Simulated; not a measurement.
The calculation used DFT PBE, scalar-relativistic, plane waves, PAW. All cells share a 420 eV cutoff and Γ-centred k meshes spaced at most about 0.3 Å⁻¹ (about 0.25 or finer for metals, 2π included). No spin polarisation in the final relaxations.

These are static total energies at zero pressure.

Two forms of GaSbTeSe₂ were relaxed alike.

A.

```cif
data_structure
_symmetry_space_group_name_H-M 'P-6m2'
_symmetry_Int_Tables_number 187
_cell_length_a 4.6420
_cell_length_b 4.6420
_cell_length_c 9.1021
_cell_angle_alpha 90.000
_cell_angle_beta 90.000
_cell_angle_gamma 120.000
_cell_volume 169.86
loop_
_atom_site_label
_atom_site_type_symbol
_atom_site_symmetry_multiplicity
_atom_site_Wyckoff_symbol
_atom_site_fract_x
_atom_site_fract_y
_atom_site_fract_z
_atom_site_occupancy
Ga1 Ga 1 f 0.66667 0.33333 0.50000 1
Sb1 Sb 1 a 0.00000 0.00000 0.00000 1
Te1 Te 1 d 0.33333 0.66667 0.50000 1
Se1 Se 2 h 0.33333 0.66667 0.83428 1
```

B.

```cif
data_structure
_symmetry_space_group_name_H-M 'P4/mmm'
_symmetry_Int_Tables_number 123
_cell_length_a 5.3623
_cell_length_b 5.3623
_cell_length_c 5.8138
_cell_angle_alpha 90.000
_cell_angle_beta 90.000
_cell_angle_gamma 90.000
_cell_volume 167.17
loop_
_atom_site_label
_atom_site_type_symbol
_atom_site_symmetry_multiplicity
_atom_site_Wyckoff_symbol
_atom_site_fract_x
_atom_site_fract_y
_atom_site_fract_z
_atom_site_occupancy
Ga1 Ga 1 a 0.00000 0.00000 0.00000 1
Sb1 Sb 1 d 0.50000 0.50000 0.50000 1
Te1 Te 1 c 0.50000 0.50000 0.00000 1
Se1 Se 2 e 0.50000 0.00000 0.50000 1
```

Question: Which would you expect to be lower, and how large is the difference?

Answer: A is lower, by 141 meV/atom. A has space group P-6m2 (No. 187), 34.0 Å³/atom and no gap on its mesh; B has space group P4/mmm (No. 123), 33.4 Å³/atom and no gap. Counting Se or Te atoms around Ga and Sb (for each partner element, those within 1.25 times its shortest distance or 1.15 times the sum of covalent radii, where it is the nearest in units of that sum or under 1.3; the shortest distance is added where it is long for a bond), A has Ga 3, Sb 6 from 3.1 Å and B has Ga 4 from 3.8 Å, Sb 6. Even the lower one lies +0.17 eV/atom against the reference forms of the elements (uncorrected), so neither is stable at this level. In A, around Ga lie 3 Te at 2.68 Å; around Sb lie 6 Se at 3.08 Å; Te is surrounded by 3 Ga at 2.68 Å and 2 Se at 3.04 Å; around Se lie 1 Se at 3.02 Å, 1 Te at 3.04 Å and 3 Sb at 3.08 Å. In B, around Ga lie 4 Te at 3.79 Å and 8 Se at 3.95 Å (long contacts); Sb is surrounded by 4 Se at 2.68 Å and 2 Te at 2.91 Å; Te has 2 Sb at 2.91 Å and 4 Ga at 3.79 Å; around Se lie 2 Sb at 2.68 Å, 4 Se at 3.79 Å, 4 Ga at 3.95 Å and 4 Te at 3.95 Å. Both come from invented guesses. A third cell relaxed alike, in P3m1, lies 0.49 eV/atom below the lower of the two.

These runs have no spin–orbit coupling, which can matter for Sb and Te. Cells relaxed within their symmetry can be saddle points.

Run times: 3 of the runs behind this (PBE cell relaxation; inputs of 5 atoms) needed 38 s to 3.3 min of wall time each, on one thread of Intel Xeon 6975P-C (Granite Rapids). Launch command: `dft run input.yaml --threads 1 --pin off --max-ram 2560MiB --backend cpu --events-out ev --progress --plain --runs-dir out`. The hosts were shared, and the program was a development build.
